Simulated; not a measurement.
TiAs:

```
Ti As
1.0
     3.58633    0.00000    0.00000
     0.00000    3.58633    0.00000
     0.00000    0.00000    2.80932
Ti As
1 1
Direct
  0.00000 0.00000 0.00000
  0.50000 0.50000 0.00000
```

The cell was built by a generator and needn't be a form met in nature.

- Program: an electronic-structure code
- Task: relaxation of cell and atoms
- Functional: HF
- Potentials or basis: built-in PAW
- Cutoff: 420 eV (not typed: the program's choice for these potentials)
- k mesh: 4 × 4 × 5
- Occupations: fermi-dirac, width 0.05 eV
- Spin: no spin polarisation

At the start: volume 18.07 Å³/atom.

Where does the relaxation end?

It ends after 9 steps and the volume is 20.15 Å³/atom (+11.5 %); space group P4/mmm (No. 123, to 0.05 Å).

Step by step:
```csv
step,energy change (eV),largest force (eV/Å),volume (Å³)
1,0.0000,0.0000,36.13
2,-0.1757,0.0000,38.65
3,-0.2009,0.0000,39.92
4,-0.2020,0.0000,40.22
5,-0.2022,0.0000,40.26
6,-0.2022,0.0000,40.27
7,-0.2078,0.0000,40.27
8,-0.2078,0.0000,40.29
9,-0.2078,0.0000,40.29
```

Final structure:
```
Ti As
1.0
     3.64210    0.00000    0.00000
     0.00000    3.64210    0.00000
     0.00000    0.00000    3.03740
Ti As
1 1
Direct
  0.00000 0.00000 0.00000
  0.50000 0.50000 0.00000
```

Caveat: the k mesh is coarse (spacing up to 0.45 Å⁻¹), so the values aren't converged, least of all with exact exchange; the plane-wave basis is chosen anew once the cell has moved, so the energies of steps on either side of that aren't comparable; the PAW data sets come from PBE, with cores solved anew for the run's functional, which leaves a small shift of forces and pressure.

Run time: the HF cell relaxation behind this (2 atoms in its input) took 81 s of wall time on one NVIDIA H100 GPU, with 2 threads of AMD EPYC 7R13 (Zen 3). The host was shared, so the time is rough. The program was a development build.
